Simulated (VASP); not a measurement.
Here is a VASP 6.6.1 calculation.

INCAR

```
SYSTEM = CeO
PREC = Accurate
ENCUT = 520
EDIFF = 1E-7
ISMEAR = 0
SIGMA = 0.05
LREAL = .FALSE.
LASPH = .TRUE.
NELM = 150
ALGO = Fast
ISIF = 2
LWAVE = .FALSE.
LCHARG = .FALSE.
ISPIN = 2
MAGMOM = 1 0
LORBIT = 11
LMAXMIX = 6
LDAU = .TRUE.
LDAUTYPE = 2
LDAUL = 3 -1
LDAUU = 5 0
LDAUJ = 0 0
LDAUPRINT = 1
GGA = PE
```

File KPOINTS:

```
regular mesh
0
G
  6 6 6
  0 0 0
```

Contents of POSCAR:

```
CeO
1.0
    0.0000000000      2.6331826700      2.6331826700
    2.6331826700      0.0000000000      2.6331826700
    2.6331826700      2.6331826700      0.0000000000
Ce O
1 1
Direct
    0.0000000000      0.0000000000      0.0000000000
    0.2500000000      0.2500000000      0.2500000000
```

Potentials or basis: VASP PAW PBE potentials, release 64 (Ce, O).

The run is started by

```sh
$ cat potpaw_PBE.64/Ce/POTCAR potpaw_PBE.64/O/POTCAR > POTCAR
$ mpirun -np 1 vasp_std > vasp.out
```

Estimate the pressure.

22.3 GPa.

Predict the net moment.

0.96 μB per cell.

Eigenvalues of the final occupation matrices:
```tsv
site	spin	trace	eigenvalues
site 1 f	1	0.91	0.01 0.01 0.01 0.02 0.02 0.02 0.82
site 1 f	2	0.11	0.01 0.01 0.01 0.01 0.01 0.01 0.04
```

Caveat: the magnetic or orbital state may not be the lowest; spin-orbit coupling is left out, which moves the levels of the heavy elements. The state reached can hang on the start; a lower one may exist.

Time and hardware: the PBE+U single point behind this (2 atoms in its input) took 90 s on one MPI rank of Intel Xeon 6975P-C (Granite Rapids). The host was shared with other jobs, which can slow a run.
